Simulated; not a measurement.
Li3Zn:

```
Li Zn
1.0
     4.05496    0.00000    0.00000
     0.00000    4.05496    0.00000
     0.00000    0.00000    4.05496
Li Zn
3 1
Cartesian
  2.0275 0.0000 0.0000
  0.0000 2.0275 0.0000
  0.0000 0.0000 2.0275
  2.0275 2.0275 2.0275
```

The cell was built by a generator and needn't be a form met in nature.

| Property | Result |
| --- | --- |
| Program | unnamed code |
| Task | relaxation of cell and atoms |
| Functional | BLYP |
| Dispersion | D3(BJ) |
| Potentials or basis | built-in PAW |
| Cutoff | 420 eV (not typed: the program's choice for these potentials) |
| k mesh | 5 × 5 × 5 |
| Occupations | fermi-dirac, width 0.05 eV |
| Spin | no spin polarisation |

At the start: volume 16.67 Å³/atom.

Problem. Where does the relaxation end?

Solution. It ends after 6 steps and the volume is 13.39 Å³/atom (-19.6 %); space group Pm-3m (No. 221, to 0.05 Å).

The path:
```
step  energy change (eV)  largest force (eV/Å)  volume (Å³)
   1              0.0000                0.0000        66.67
   2             -0.2011                0.0000        57.39
   3             -0.2220                0.0000        52.11
   4             -0.2260                0.0000        53.72
   5             -0.2261                0.0000        53.58
   6             -0.2252                0.0000        53.58
```

Final structure:
```
Li Zn
1.0
     3.76982    0.00000    0.00000
     0.00000    3.76982    0.00000
     0.00000    0.00000    3.76982
Li Zn
3 1
Direct
  0.50000 0.00000 0.00000
  0.00000 0.50000 0.00000
  0.00000 0.00000 0.50000
  0.50000 0.50000 0.50000
```

Caveat: the volume moved by over 15 %; the plane-wave basis is chosen anew once the cell has moved, so the energies of steps on either side of that aren't comparable; pairwise dispersion overbinds metals, which lowers pressure and volume; the PAW data sets come from PBE, with cores solved anew for the run's functional, which leaves a small shift of forces and pressure.

Timing: the BLYP+D3(BJ) cell relaxation behind this (4 atoms in its input) took 2.9 s on 2 threads of Arm Neoverse V2, with a peak memory of 0.31 GiB. The command was `dft run input.yaml --threads 2 --pin off --max-ram 5632MiB --backend cpu --events-out ev --progress --plain --runs-dir out`. The host was shared, and the program was a development build.
